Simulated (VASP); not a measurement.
**Cs: electric field gradients with PBE**

Cs:

```
Cs
1.0
     5.02120    0.00000    0.00000
     0.00000    5.02120    0.00000
     0.00000    0.00000    5.02120
Cs
1
Direct
  0.00000 0.00000 0.00000
```

This isn't the form of Cs at room conditions, which is bcc.

```
Program                : VASP 6.6.1
Task                   : electric field gradients
Functional             : PBE
Potentials or basis    : VASP PAW PBE potentials, release 64 (Cs_sv)
Cutoff                 : 520 eV
k mesh                 : 3 × 3 × 3
Occupations            : fermi-dirac, width 0.05 eV
Spin                   : no spin polarisation
Dipole correction      : no
Further INCAR settings : ALGO = Normal; EDIFF = 1e-08; NBANDS = 10
```

```yaml
Pressure: 0.0 GPa
Band_gap_on_the_k_mesh: none (metal or under the smearing width)
```

Levels at points of the mesh, in eV from the Fermi level:
| k point | band 1 | band 2 | band 3 | band 4 | band 5 | band 6 | band 7 | band 8 | band 9 | band 10 |
| --- | --- | --- | --- | --- | --- | --- | --- | --- | --- | --- |
| (0.00, 0.00, 0.00) | -23.99 | -10.72 | -10.72 | -10.72 | -1.51 | 1.43 | 1.43 | 4.29 | 4.29 | 4.29 |

Electric field gradients, principal values (V/Å²):
```
atom    Vxx    Vyy    Vzz
1 Cs  0.000  0.000  0.000
```

Run time: 7.7 s on 1 thread of Intel(R) Xeon(R) Platinum 8488C (Sapphire Rapids), on a shared host, peak memory 0.22 GiB.

Caveat: the k mesh is coarse (spacing up to 0.42 Å⁻¹), so the values aren't converged. The run has no spin-orbit coupling, so splittings on Cs are missing.
